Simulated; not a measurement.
MgSe in the wurtzite structure, relaxed with r2SCAN. It is hexagonal, P6_3mc (No. 186); a = 4.223 Å, c = 6.812 Å in the conventional setting, 26.30 Å³ an atom. Mg is surrounded by 4 Se at 2.57–2.58 Å; Se is surrounded by 4 Mg at 2.57–2.58 Å.

The axes x, y and z are those of this cell:
```xyz
4
Lattice="4.2228 0.0000 0.0000 -2.1114 3.6571 0.0000 0.0000 0.0000 6.8122" Properties=species:S:1:pos:R:3 pbc="T T T"
Mg    0.0000    2.4380   -0.0130
Mg    2.1114    1.2190    3.3931
Se    0.0000    2.4380    2.5676
Se    2.1114    1.2190    5.9737
```

Unstrained: PBE gives a direct gap of 2.660 eV at Γ. With r2SCAN the gap is 3.352 eV and direct, at Γ. With HSE06 the gap is 3.635 eV and direct, at Γ. Meshes: PBE 12×12×4, r2SCAN 12×12×4, HSE06 6×6×4. Strains are changes of length per length, and xy shears are angles. After each strain the atoms were relaxed again with r2SCAN within the symmetry that the strain leaves, so tilts or polar shifts that break it weren't tested; points keep the names that they have in the unstrained zone. The cell comes from a prototype generator: it can be a known phase or a hypothetical one. Spin polarisation is off.

(1) Estimate what epitaxial -4.0 % in the xy plane, free normal strain +3.43 % does to the gap.

(2) Apply isotropic -0.5 % on every length. How far does the gap move, against the unstrained cell?

(3) Apply uniaxial +1.0 % along z, other directions held. How far does the gap move, against the unstrained cell?

(4) Estimate what xy shear, engineering strain (angle) -2.5 % does to the gap.

(5) Order the strained cells by their HSE06 gap, smallest first.
A. xy shear, engineering strain (angle) -2.5 %
B. uniaxial +1.0 % along z, other directions held
C. epitaxial -4.0 % in the xy plane
D. isotropic -0.5 % on every length

## Answers

(1) PBE: the gap goes from 2.660 to 2.658 eV (-0.002 eV). r2SCAN: the gap goes from 3.352 to 3.350 eV (-0.002 eV). HSE06: the gap goes from 3.635 to 3.638 eV (+0.003 eV). The r2SCAN energy rises by 23.6 meV an atom.

(2) PBE: the gap goes from 2.660 to 2.726 eV (+0.066 eV). r2SCAN: the gap goes from 3.352 to 3.422 eV (+0.070 eV). HSE06: the gap goes from 3.635 to 3.706 eV (+0.071 eV). The r2SCAN energy rises by 0.9 meV an atom.

(3) PBE: the gap goes from 2.660 to 2.652 eV (-0.008 eV). r2SCAN: the gap goes from 3.352 to 3.341 eV (-0.011 eV). HSE06: the gap goes from 3.635 to 3.624 eV (-0.011 eV). The r2SCAN energy rises by 0.6 meV an atom.

(4) PBE: the gap goes from 2.660 to 2.658 eV (-0.002 eV). r2SCAN: the gap goes from 3.352 to 3.349 eV (-0.003 eV). HSE06: the gap goes from 3.635 to 3.632 eV (-0.003 eV). The r2SCAN energy rises by 0.9 meV an atom.

(5) B (3.62 eV), A (3.63 eV), C (3.64 eV), D (3.71 eV).

Spin-orbit coupling is left out.

The meshes of the hybrids are coarse, so their gaps aren't converged to the digits shown.

Wall-clock times with 4 atoms in the input: PBE single point (5 runs), 3.7 to 16 s each; r2SCAN single point (5 runs), 10 to 39 s each; HSE06 single point (5 runs), 65 s to 2.3 min each. They ran on 4 threads of Arm Neoverse V2. Launch command: `dft run input.yaml --threads 4 --pin off --max-ram 4608MiB --backend cpu --events-out ev --progress --plain --runs-dir out`. The times give a sense of scale, and aren't a controlled comparison. The hosts were shared with other jobs. The program was a development build.
